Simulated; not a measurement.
# Cd3Se2S: a closer look at a trial structure, part 3 of 3

Aim: for this structure of Cd3Se2S, compute bands, density of states and charges and see how the gap depends on the functional.

DFT PBE, scalar-relativistic, plane waves, PAW. The steps go on from the part before.

### Step 4. Level of theory: LDA

input.yaml reads:

```yaml
crystal:
  lattice:
    - [-2.1594172807, 2.1594172807, 9.1497872498]
    - [2.1594172807, -2.1594172807, 9.1497872498]
    - [2.1594172807, 2.1594172807, -9.1497872498]
  atoms:
    - { symbol: Cd, position: [0.6721625973, 0.6721625973, 0.0] }
    - { symbol: Cd, position: [0.3278374027, 0.3278374027, 0.0] }
    - { symbol: Cd, position: [0.0, 0.0, 0.0] }
    - { symbol: Se, position: [0.4138598077, 0.9138598077, 0.5] }
    - { symbol: Se, position: [0.0861401923, 0.5861401923, 0.5] }
    - { symbol: S, position: [0.75, 0.25, 0.5] }
basis:
  ecutwfc: 420
kpoints:
  mp_grid: { grid: [10, 10, 10] }
  band_path:
    path:
      - [[0.0, 0.0, 0.0], [0.0, 0.0, 0.5], [0.25, 0.25, 0.25], [0.0, 0.5, 0.0], [0.0, 0.0, 0.0], [0.5, 0.5, -0.5], [0.26392487, 0.73607513, -0.26392487]]
      - [[-0.26392487, 0.26392487, 0.26392487], [0.0, 0.0, 0.0]]
      - [[0.0, 0.0, 0.5], [-0.02784974, 0.02784974, 0.5]]
      - [[0.5, 0.5, -0.02784974], [0.5, 0.5, -0.5]]
    npoints: 14
hamiltonian:
  xc: lda
scf:
  occupations: { method: gaussian, width: 0.02 }
  n_extra_bands: 15
output:
  forces: true
  stress: true
  eigenvalues: true
  populations: true
  dos: { projected: true, de: 0.02, nscf_kmesh: { grid: [15, 15, 15] } }
  bader: true
  write_density: true
  write_potential: true
  elf: true
  volumetric_format: npy
```

On the command line:

```sh
dft run input.yaml --threads 1 --pin off --max-ram 2560MiB --backend cpu --events-out ev --progress --plain --runs-dir out
```

The program printed:

```text
Warning: RAYON_NUM_THREADS=1 ignored (pool sized by the plan → 1); use --threads N
basis.fft_grid_basis auto: the FFT boxes are laid along the combinations [[1, -1, 0], [0, 1, 0], [1, 0, 1]] of the cell's own vectors, 6.108, 9.646 and 4.319 Å long. The dense box has 45×72×30 points. Along the cell's own vectors, as sized, it would have 72×72×72, 3.84 times as many. Of the 8 symmetry operations that the crystal satisfies within crystal.symmetry.tolerance (time reversal apart; of a slab, those that keep its plane) the dense box along the cell's own vectors carries 8, and the one as laid loses 7 of those. basis.fft_grid_basis: typed keeps the cell's own vectors: state it where this run's energies or levels are differenced outside the engine with another run's, or held beside a run that keeps those vectors. Those combinations have planes normal to reciprocal vector 3, as the cell's own vectors have. Each planar average written beside output.write_density, output.write_potential has a row for each plane of the box: 30. The volumetric files lie along those combinations, not along the cell's own vectors: a cube or XSF file states them, and fields.json those of NumPy files.
scf.n_extra_bands = 15 over 49 filled bands (N_el = 98.0): the run solves 64 bands
Engine: dft, x86_64-unknown-linux-gnu
Pseudopotentials: kind: paw
Pseudopotential: Cd, paw, valence charge 20, recommended cutoff 420 eV (normal), Cd.paw
Pseudopotential: Se, paw, valence charge 16, recommended cutoff 420 eV (normal), Se.paw
Pseudopotential: S, paw, valence charge 6, recommended cutoff 420 eV (normal), S.paw
Functional definition: SPW92
  exchange = slater_x
  correlation = pw_c
Crystal: 6 atoms, lattice volume = 170.665 Å³
Basis set: ecut = 420 eV, 3351 PW (Γ), FFT grids on a1−a2, a2, a1+a3
Bands: 64, of which v1, the nominal top of the filled ones, is band 49 counted from 1 (48 counted from 0)
Symmetry: 8 space group operations
Space group: I-4m2 (ITA 119), of the structure as read, at distance tolerance 5.5e-5 Å
k-points: 102 of 1000 (time reversal used)
Non-local potential: Cd, projectors of the file, l = 0: 3, l = 1: 2, l = 2: 2, l = 3: 1
Non-local potential: Se, projectors of the file, l = 0: 2, l = 1: 2, l = 2: 3, l = 3: 1
Non-local potential: S, projectors of the file, l = 0: 2, l = 1: 2, l = 2: 2
PAW form: soft (Blöchl's): semilocal exchange-correlation on the pseudo side does not see the compensation charge
PAW frozen core: Cd, regenerated for the run's functional, and the local potential with it (the file was generated under x = pbe(κ = 0.804, μ = 0.2195149727645171), c = pbe(β = 0.06672455060314922))
PAW frozen core: Se, regenerated for the run's functional, and the local potential with it (the file was generated under x = pbe(κ = 0.804, μ = 0.2195149727645171), c = pbe(β = 0.06672455060314922))
PAW frozen core: S, regenerated for the run's functional, and the local potential with it (the file was generated under x = pbe(κ = 0.804, μ = 0.2195149727645171), c = pbe(β = 0.06672455060314922))
PAW one-centre angular grid: Cd, 590 points (default); XC on 64 Gauss nodes
PAW one-centre angular grid: Se, 590 points (default); XC on 64 Gauss nodes
PAW one-centre angular grid: S, 110 points (default); XC on 64 Gauss nodes
Initial density: superposition of atomic densities (neutral atoms: chi_scale 0, normalization atom), corrected by the library's trained network
Initial wavefunctions: pseudopotential atomic-orbital guess
Functional: x = slater, c = lda
SCF iter   1: F=—  HF=-35992.896204 eV  |F-HF|=—  |Δ(HF+E_count)|=         —  Δρ=7.55e-3  dr2=9.08e-2  ethr=1.77e-3  ⟨swp⟩=6.0  Hψ=24327  notcnv=0  defer=135
preconditioner: auto → Resta (q_TF=auto, 2.487 Å⁻¹)  ε∞=3.8  [insulator: Δε(μ)=0.283 eV  Ē_g=12.520 eV  σ=0.020 eV  W_gap=1.00  n_scr=50 (ndim 8)  ℏωp=20.9 eV  f_vac=0.197  D(μ)=0.00/eV (n_scr^D=0)  ε∞_Penn≈3.8]
SCF iter   2: F=—  HF=-35992.871022 eV  |F-HF|=—  |Δ(HF+E_count)|=   2.52e-2  Δρ=3.03e-3  dr2=1.54e-2  ethr=9.27e-5  ⟨swp⟩=2.0  Hψ=10516  notcnv=0  defer=962
SCF iter   3: F=—  HF=-35992.867260 eV  |F-HF|=—  |Δ(HF+E_count)|=   3.76e-3  Δρ=9.80e-4  dr2=1.47e-3  ethr=1.57e-5  ⟨swp⟩=2.0  Hψ=7026  notcnv=0  defer=962
SCF iter   4: F=—  HF=-35992.867133 eV  |F-HF|=—  |Δ(HF+E_count)|=   1.27e-4  Δρ=2.24e-4  dr2=1.10e-4  ethr=1.50e-6  ⟨swp⟩=2.2  Hψ=8186  notcnv=0  defer=962
SCF iter   5: F=—  HF=-35992.867157 eV  |F-HF|=—  |Δ(HF+E_count)|=   2.46e-5  Δρ=8.41e-5  dr2=1.70e-5  ethr=1.12e-7  ⟨swp⟩=2.0  Hψ=8026  notcnv=0  defer=962
SCF iter   6: F=—  HF=-35992.867186 eV  |F-HF|=—  |Δ(HF+E_count)|=   2.91e-5  Δρ=2.55e-5  dr2=1.50e-6  ethr=1.74e-8  ⟨swp⟩=2.0  Hψ=9340  notcnv=0  defer=962
SCF iter   7: F=—  HF=-35992.867187 eV  |F-HF|=—  |Δ(HF+E_count)|=   8.41e-7  Δρ=6.93e-6  dr2=1.39e-7  ethr=1.53e-9  ⟨swp⟩=2.0  Hψ=9340  notcnv=0  defer=962
SCF iter   8: F=-35992.867187 eV  HF=-35992.867187 eV  |F-HF|=7.39e-9  |Δ(HF+E_count)|=   3.96e-9  Δρ=3.03e-6  dr2=1.97e-8  ethr=1.02e-10  ⟨swp⟩=13.0  Hψ=50524  notcnv=0
SCF 1 converged in 8 iterations: F = -35992.867187 eV  dr2 = 1.97e-8
  Residual-converged pass: ⟨swp⟩=1.0  Hψ=6937  notcnv=0  max |occ|·‖R‖ = 7.0e-9 eV (tolerance 1.0e-8 eV)  dr2=1.97e-8  dr2_onsite=1.31e-8  max |Δocc| = 1.1e-45
NSCF: frozen V_eff on 130 k-points
NSCF: frozen V_eff on 288 k-points
SCF converged after 8 iterations
Free energy (F): -35992.867187 eV
Harris-Foulkes:  -35992.867187 eV  (|F-HF|=7.39e-9)
Internal energy: -35992.867187 eV  (E = F + TS)
E sigma→0 (E₀):  -35992.867187 eV
Fermi energy:    6.478221 eV
--- Per-component energies (eV) ---
  E_band       = -2379.273447
  E_kinetic    = 1856.417239
  E_local      = -17337.016096  (includes V_loc(G=0)·N_el)
  E_nonlocal   = -1025.694042
  E_hartree    = 8138.173003
  E_xc         = -826.818913
  E_vxc        = -944.799831  (∫ρ·V_xc dr)
  E_paw        = -16065.990931  (= ΣΔE_a)
  E_vpaw       = -1204.530673  (= ΣTr[D̂ρ^β])
  E_aug_tail   = -0.001183  (compensation charges beyond the density's cutoff)
  E_ewald      = -10738.823893
  E_core_change = 6.887629  (= ΣΔE_core)
  E_smearing   = -0.000000  (= −TS)
  E_closure    = -0.000000  (closes the sum)
  Σ components = -35992.867187   (vs F -35992.867187, Δ=0.00e0)
--- Forces (eV/Å), atoms counted from 1 ---
  atom   1  Cd     0.00000000    -0.00000000    -0.01795533
  atom   2  Cd     0.00000000    -0.00000000     0.01795533
  atom   3  Cd     0.00000000    -0.00000000     0.00000000
  atom   4  Se    -0.00000000     0.00000000     0.00149228
  atom   5  Se    -0.00000000     0.00000000    -0.00149228
  atom   6  S     -0.00000000    -0.00000000    -0.00000000
  max |Σ_I F_I| component: 1.73e-17 eV/Å
--- Stress (GPa, compression-positive) ---
       -4.497004       0.000000       0.000000
        0.000000      -4.497004       0.000000
        0.000000       0.000000      -4.473344
  P = ⅓ Tr σ = -4.4891 GPa (-44.891 kbar)
--- Band table (eV; the first three rows and the last of 102) ---
  k-point 0: bands = ["-94.9592", "-94.9592", "-94.9586", "-56.1141", "-56.1141", "-56.1092", "-56.1089", "-56.1067", "-56.1067", "-56.0989", "-56.0936", "-56.0936", "-40.4261", "-40.4261", "-40.4250", "-40.4250", "-40.4248", "-40.4248", "-40.4188", "-40.4187", "-40.4159", "-40.4159", "-6.0264", "-5.7274", "-5.5747", "-1.4368", "-1.4368", "-1.4321", "-1.2624", "-1.2572", "-1.2572", "-1.2436", "-1.2436", "-1.2239", "-1.0818", "-1.0816", "-1.0415", "-1.0278", "-1.0126", "-0.9474", "3.0449", "3.1370", "4.7158", "4.7158", "5.0949", "5.0949", "6.2615", "6.2991", "6.2991", "6.6566", "9.6362", "9.7132", "9.9858", "10.2147", "12.2592", "12.2592", "12.2634", "14.0672", "14.0802", "14.6746", "14.6746", "14.7492", "14.7492", "15.9731"]
  k-point 1: bands = ["-94.9592", "-94.9592", "-94.9586", "-56.1141", "-56.1141", "-56.1091", "-56.1089", "-56.1067", "-56.1067", "-56.0989", "-56.0936", "-56.0936", "-40.4261", "-40.4261", "-40.4250", "-40.4250", "-40.4248", "-40.4248", "-40.4187", "-40.4187", "-40.4159", "-40.4159", "-5.9831", "-5.7151", "-5.5626", "-1.4170", "-1.4125", "-1.4106", "-1.2862", "-1.2838", "-1.2724", "-1.2634", "-1.1962", "-1.1747", "-1.0879", "-1.0759", "-1.0459", "-1.0346", "-0.9591", "-0.8935", "2.9066", "2.9981", "4.5390", "4.6989", "4.9546", "5.1235", "5.3463", "6.0599", "6.0928", "7.7067", "9.9469", "9.9532", "10.4047", "10.5499", "11.7623", "12.5334", "12.5552", "13.1685", "13.2221", "14.6615", "14.6808", "15.1717", "15.2624", "15.9215"]
  k-point 2: bands = ["-94.9592", "-94.9592", "-94.9586", "-56.1141", "-56.1141", "-56.1091", "-56.1090", "-56.1067", "-56.1067", "-56.0989", "-56.0937", "-56.0936", "-40.4261", "-40.4261", "-40.4250", "-40.4250", "-40.4248", "-40.4248", "-40.4187", "-40.4187", "-40.4159", "-40.4159", "-5.8706", "-5.6834", "-5.5298", "-1.3637", "-1.3528", "-1.3426", "-1.2971", "-1.2906", "-1.2828", "-1.2787", "-1.1356", "-1.1190", "-1.0974", "-1.0646", "-1.0599", "-1.0553", "-0.8392", "-0.7723", "2.6440", "2.7155", "4.1384", "4.2007", "4.3846", "5.1073", "5.2048", "5.5866", "5.6188", "8.8577", "10.2483", "10.3266", "10.8972", "11.4135", "11.5451", "12.2399", "12.3859", "13.3180", "13.3372", "14.3817", "14.4433", "14.5164", "15.6035", "15.6273"]
  k-point 101: bands = ["-94.9592", "-94.9592", "-94.9586", "-56.1141", "-56.1141", "-56.1092", "-56.1089", "-56.1067", "-56.1067", "-56.0989", "-56.0936", "-56.0936", "-40.4261", "-40.4261", "-40.4250", "-40.4250", "-40.4248", "-40.4248", "-40.4188", "-40.4187", "-40.4159", "-40.4159", "-5.9478", "-5.8660", "-5.5163", "-1.4001", "-1.4001", "-1.3727", "-1.3546", "-1.3546", "-1.3488", "-1.2543", "-1.1817", "-1.1817", "-1.1039", "-1.0872", "-1.0736", "-1.0584", "-1.0191", "-0.7378", "2.3779", "4.5009", "4.5009", "4.5873", "4.5959", "5.6563", "5.6563", "5.9166", "5.9166", "8.4707", "8.5432", "9.4299", "9.9643", "11.1771", "11.2093", "12.9443", "12.9443", "13.0773", "13.0773", "14.8063", "14.8980", "15.0252", "16.1119", "16.1119"]
--- Löwdin populations: 6 sites ---
  site symbol       q [e]
     0     Cd     18.7947
     1     Cd     18.7947
     2     Cd     18.8101
     3     Se     16.9933
     4     Se     16.9933
     5      S      7.0165
  spilling = 0.006095 (of n_electrons = 98.000000)
--- Bader charges: 6 sites ---
  site symbol  charge [e]  shift [e]
     0     Cd      0.7113     0.0023
     1     Cd      0.7113     0.0023
     2     Cd      0.6488     0.0019
     3     Se     -0.6488     0.0019
     4     Se     -0.6488     0.0019
     5      S     -0.7738     0.0027
  estimated error of the sums over rays = 3.5e-4 e
```

Run time: 13 min. Hardware: 1 thread of Intel Xeon at 2.50GHz (Skylake/Cascade Lake), shared host; peak memory 1.8 GiB.

By site:

```
atom  Löwdin electrons  Bader charge (e)  Bader volume (Å³)
 Cd1             18.79             +0.71               23.6
 Cd2             18.79             +0.71               23.6
 Cd3             18.81             +0.65               24.3
 Se4             16.99             -0.65               34.4
 Se5             16.99             -0.65               34.4
  S6              7.02             -0.77               30.3
```

The Löwdin counts miss 0.60 of the 98 electrons, which the atomic orbitals do not span, so they are no charges.

From bands.tsv, the levels nearest the gap at the path's corners, in eV from the valence-band top:

```tsv
point	band 46	band 47	band 48	band 49	band 50	band 51	band 52	band 53
Γ	-1.20	-0.04	0.00	0.00	0.36	3.34	3.41	3.69
X	-1.99	-1.96	-1.73	-1.70	3.10	3.69	4.25	4.34
P	-1.90	-1.85	-1.80	-1.74	3.32	3.57	3.89	3.93
N	-1.07	-0.72	-0.57	-0.55	2.25	3.16	3.23	5.64
Γ	-1.20	-0.04	0.00	0.00	0.36	3.34	3.41	3.69
M	-0.64	-0.64	-0.38	-0.38	2.17	2.24	3.13	3.67
S	-0.94	-0.92	-0.60	-0.52	2.43	2.54	3.64	5.59
S0	-0.94	-0.92	-0.60	-0.52	2.43	2.54	3.64	5.59
Γ	-1.20	-0.04	0.00	0.00	0.36	3.34	3.41	3.69
X	-1.99	-1.96	-1.73	-1.70	3.10	3.69	4.25	4.34
R	-1.97	-1.90	-1.74	-1.71	3.14	3.71	4.26	4.34
G	-1.97	-1.90	-1.74	-1.71	3.14	3.71	4.26	4.34
M	-0.64	-0.64	-0.38	-0.38	2.17	2.24	3.13	3.67
```

Highest filled and lowest empty level along the path:

```
distance (1/Å)  highest filled (eV)  lowest empty (eV)
          0.00                 0.00               0.36
          0.29                -0.39               1.92
          0.59                -1.04               3.23
          0.88                -1.56               3.17
          1.05                -1.70               3.11
          1.10                -1.71               3.16
          1.15                -1.73               3.25
          1.20                -1.74               3.32
          1.41                -1.50               3.39
          1.62                -1.04               3.39
          1.82                -0.68               2.44
          2.03                -0.46               2.37
          2.25                -0.22               2.30
          2.46                -0.06               1.36
          2.68                 0.00               0.36
          2.77                -0.05               0.77
          2.87                -0.17               1.35
          2.97                -0.34               1.93
          3.12                -0.38               2.20
          3.31                -0.37               2.24
          3.51                -0.40               2.19
          3.71                -0.52               2.43
          3.87                -0.42               2.83
          4.09                -0.17               2.20
          4.31                -0.03               1.12
          4.47                -1.70               3.10
          4.49                -1.70               3.11
          4.51                -1.70               3.11
          4.52                -1.71               3.13
          4.60                -1.72               3.28
          4.88                -1.00               3.67
          5.16                -0.29               2.66
          5.43                -0.35               2.19
```

States per cell in windows of 1 eV, from dos.tsv and pdos.tsv (zero at the valence-band top):

```csv
from,to,total,Cd 5s,Cd 4d,Se 4p,S 3p
-7,-6,1.11,0.01,1.01,0.00,0.00
-6,-5,0.00,0.00,0.00,0.00,0.00
-5,-4,0.46,0.13,0.00,0.16,0.14
-4,-3,4.47,1.42,0.14,1.76,0.96
-3,-2,2.62,0.22,0.12,1.21,0.90
-2,-1,6.55,0.13,0.27,3.79,2.04
-1,0,3.90,0.03,0.19,2.76,0.78
0,1,0.02,0.01,0.00,0.01,0.00
1,2,0.21,0.11,0.00,0.05,0.02
2,3,1.47,0.76,0.00,0.27,0.13
3,4,3.84,1.48,0.01,0.61,0.29
4,5,2.64,0.62,0.01,0.33,0.16
5,6,3.57,0.18,0.01,0.16,0.07
```

A further 79 or so states lie below the table's range.

The maps below are laid out on this run's own conventional cell (a, b, c = 4.319, 4.319, 18.300 Å).

Density in a lattice plane of the grid's cell (edges 4.32 and 18.30 Å, at 0.000 of the third edge), which holds Cd and Se and S.

Values in e/Å³, 12 rows by 6 columns:
```
 0.09  0.05  0.02  0.00  0.02  0.05
 0.01  0.02  0.06  0.10  0.06  0.02
 0.11  0.18  0.96  0.06  0.96  0.18
24.68  3.17  0.14  0.10  0.14  3.17
 0.07  0.04  0.02  0.01  0.02  0.04
 0.01  0.02  0.06  0.10  0.06  0.02
 0.07  0.17  1.76 40.32  1.76  0.17
24.68  3.17  0.17  0.14  0.17  3.17
 0.11  0.06  0.02  0.01  0.02  0.06
 0.01  0.02  0.08  0.14  0.08  0.02
 0.09  0.19  1.77 40.34  1.77  0.19
26.59  3.41  0.15  0.10  0.15  3.41
```
Columns run along the first of these edges and rows up along the second, over one cell in 6 and 12 even steps from the bottom left corner. Atoms in the plane (fractional): Cd at (0.00, 0.67), Cd at (0.00, 0.33), Cd at (0.00, 0.00), Se at (0.50, 0.41), Se at (0.50, 0.09), S at (0.50, 0.75).

ELF in the same plane.

Ten even steps from ' ' (0.01) to '@' (0.92):
```
--::      ::
            
      ..    
  ::##@@##::
..==%%  %%==
**::##@@##::
##--......--
....      ..
            
    ::==::  
  ==%%##%%==
..==%%::%%==
##--==##==--
**--..  ..--
....      ..
            
  ..**##**..
  ++%%::%%++
--::%%##%%::
@@==::==::==
```
Columns run along the first of these edges and rows up along the second, over one cell in 6 and 20 even steps from the bottom left corner. Atoms in the plane (fractional): Cd at (0.00, 0.67), Cd at (0.00, 0.33), Cd at (0.00, 0.00), Se at (0.50, 0.41), Se at (0.50, 0.09), S at (0.50, 0.75).

Both are smooth fields of the valence electrons: close to the nuclei they are not physical.

Maxima of ELF outside the ion cores: 0.89 in the shell around S, 0.8 Å from S; 0.82 in the shell around Se, 0.9 Å from Se.

### Step 5. The levels side by side

```
 level  gap (eV)  pressure (GPa)  CPU time  against the first
   PBE      0.63             0.0    14 min                × 1
r2SCAN      1.09            -1.5    19 min              × 1.3
   LDA      0.36            -4.5    13 min             × 0.92
```

All at the geometry relaxed with the first.

### Step 6. Results

This closing draws on all 3 parts.

```
              quantity                                   value
                   gap             0.63 eV, direct on the path
         Bader charges  Cd +0.72 to +0.79, Se -0.72, S -0.85 e
          gap (r2SCAN)             1.09 eV, direct on the path
Bader charges (r2SCAN)  Cd +0.82 to +0.88, Se -0.83, S -0.94 e
             gap (LDA)             0.36 eV, direct on the path
   Bader charges (LDA)  Cd +0.65 to +0.71, Se -0.65, S -0.77 e
```

The gap is 0.63 eV, with the valence top at Γ and the conduction bottom at Γ on the path. Of the projected weight, the top eV of the valence band is Se 4p (73 %), and the lowest eV of the conduction band Cd 5s (57 %) and Se 4p (19 %). Bader charges of up to 0.9 e point to polar bonding. The gap runs from 0.36 eV with LDA to 1.09 eV with r2SCAN. At this fixed cell LDA gives -4.5 GPa, so it would relax to a smaller volume.
